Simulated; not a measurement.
An input and the part of its output that reports the observables at the nuclei.

The cell is a measured structure from the Crystallography Open Database (COD), relaxed with PBE at fixed cell and then changed (volume scaled by 1.02, ions relaxed).

```yaml
crystal:
  lattice:
    - [5.613834189, 0.0, 0.0]
    - [0.0, 4.931042005, 0.0]
    - [-2.9091888899, 0.0, 4.9039208366]
  atoms:
    - { symbol: W, position: [0.2304166797, 0.9933542116, 0.0144177776], spin: 2.0 }
    - { symbol: W, position: [0.7695833203, 0.4933542116, 0.4855822224], spin: 2.0 }
    - { symbol: W, position: [0.7695833203, 0.0066457884, 0.9855822224], spin: 2.0 }
    - { symbol: W, position: [0.2304166797, 0.5066457884, 0.5144177776], spin: 2.0 }
    - { symbol: O, position: [0.1134801971, 0.2199921289, 0.2350891357] }
    - { symbol: O, position: [0.8865198029, 0.7199921289, 0.2649108643] }
    - { symbol: O, position: [0.8865198029, 0.7800078711, 0.7649108643] }
    - { symbol: O, position: [0.1134801971, 0.2800078711, 0.7350891357] }
    - { symbol: O, position: [0.3906271901, 0.6983192212, 0.2974874181] }
    - { symbol: O, position: [0.6093728099, 0.1983192212, 0.2025125819] }
    - { symbol: O, position: [0.6093728099, 0.3016807788, 0.7025125819] }
    - { symbol: O, position: [0.3906271901, 0.8016807788, 0.7974874181] }
magnetization:
  spin_polarized: true
kpoints:
  mp_grid: { grid: [8, 8, 8] }
scf:
  occupations: { method: fermi_dirac, width: 0.05 }
hamiltonian:
  xc: pbe
  pseudopotentials: { kind: paw }
output:
  forces: true
  stress: true
  populations: true
  efg: { quadrupole_moments_barn: { O: -0.02558 }, contact_densities: true }
relax:
  f_tol: 0.02
  max_steps: 60
```

```sh
dft run input.yaml --threads 4 --pin off --max-ram 8192MiB --backend cpu --events-out ev --progress --plain --runs-dir out
```

The run relaxes the ions first, and the block belongs to the relaxed positions.

Of the output, the block on the nuclei alone is shown; the set-up, the SCF iterations, energies, forces and stress are cut. One atom of each set with nearly equal values is shown.

```
--- PAW observables at the nuclei: V_zz in 10²¹ V/m², potentials from the cell's mean, atoms counted from 1 ---
  atom   1  W  V_zz =    -8.939474   η = 0.4532   by run symmetry: allowed
            electrostatic potential = -14808.181096 V   contact ρ = 8821996.483090 e/Å³   contact ρ_s (e/Å³): all electrons -0.000003, valence -0.000001
  atom   5  O  V_zz =    +3.517373   η = 0.5983   by run symmetry: allowed   C_q = -2.1756 MHz
            electrostatic potential = -629.300292 V   contact ρ = 2156.636936 e/Å³   contact ρ_s (e/Å³): all electrons -0.000000, valence -0.000000
  atom   9  O  V_zz =    -3.039482   η = 0.7207   by run symmetry: allowed   C_q = +1.8800 MHz
            electrostatic potential = -629.670019 V   contact ρ = 2156.432879 e/Å³   contact ρ_s (e/Å³): all electrons -0.000000, valence -0.000000
```

The relaxation (3 steps) took 2.1 min of wall time (8.4 min of CPU time) and 2.6 GiB at its peak, on 4 threads of Arm Neoverse V2 (aarch64; 8 cores open to the job, memory cap 8.0 GiB, no GPU), a shared host with a load of 0.4 a core.

The run finds no gap above 0.1 eV (a metal, or nearly one), so the gradients can move by 10 % or more with the k-mesh. Without spin–orbit coupling the gradients at and beside W can be off by some per cent, at some sites by more. The start moments die out, and the run ends without spin.
